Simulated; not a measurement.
Crystal: CuO.

```
Cu O
1.0
     2.55255    0.00000    0.00000
     0.00000    2.55255    0.00000
     0.00000    0.00000    2.55255
Cu O
1 1
Direct
  0.00000 0.00000 0.00000
  0.50000 0.50000 0.50000
```

Measurements of this composition are mostly on another form, of space group No. 15.

| Quantity | Value |
| --- | --- |
| Program | unnamed code |
| Task | single point |
| Functional | PBE |
| Potentials or basis | all-electron LAPW, scalar-relativistic |
| Cutoff | 335 eV (chosen from the basis error) |
| Basis error allowed | 0.001 eV/atom |
| k mesh | 10 × 10 × 10 |
| Occupations | fermi-dirac, width 0.05 eV |
| Spin | no spin polarisation |

On this cell: pressure 20.8 GPa; largest force zero by symmetry; band gap on the k mesh none (metal or under the smearing width).

The same run follows on a disturbed copy (atoms moved at random, drawn with an rms of 0.05 Å):

```
CELL_PARAMETERS angstrom
2.55255 0.00000 0.00000
0.00000 2.55255 0.00000
0.00000 0.00000 2.55255
ATOMIC_POSITIONS crystal
Cu 0.01289 0.00275 0.99633
O 0.48376 0.50227 0.50036
```

Q: What does the disturbed cell give?

A: The energy (extrapolated to zero smearing) moves by +3.6 meV/atom; pressure 21.3 GPa; largest force 0.180 eV/Å; band gap on the k mesh none (metal or under the smearing width).

Forces in eV/Å, atoms in the order of the input:
```
Cu  -0.178 -0.003  0.027
O    0.178  0.003 -0.027
```

Stress tensor (GPa, compression positive):
```
21.19  0.00 -0.04
 0.00 21.40  0.00
-0.04  0.00 21.39
```

Caveats: an odd number of electrons without spin polarisation forces a metal; a magnetic or distorted state may lie lower; the run has no spin polarisation; semilocal functionals often make such compounds metallic where correlation or magnetic order opens a gap, which also shifts bond lengths; so large a pressure means that the cell lies far from this level's equilibrium, or that cutoff or potentials fall short (some runs).

Of two timed runs behind this (PBE single point; inputs of 2 atoms), the shorter took 6.2 s of wall time and the longer 71 s, on one thread of AMD EPYC 7R43 (Zen 3). Launch command: `dft run input.yaml --threads 1 --pin off --max-ram 3072MiB --backend cpu --events-out ev --progress --plain --runs-dir out`. The hosts were shared, so the times are rough. The program was a development build.
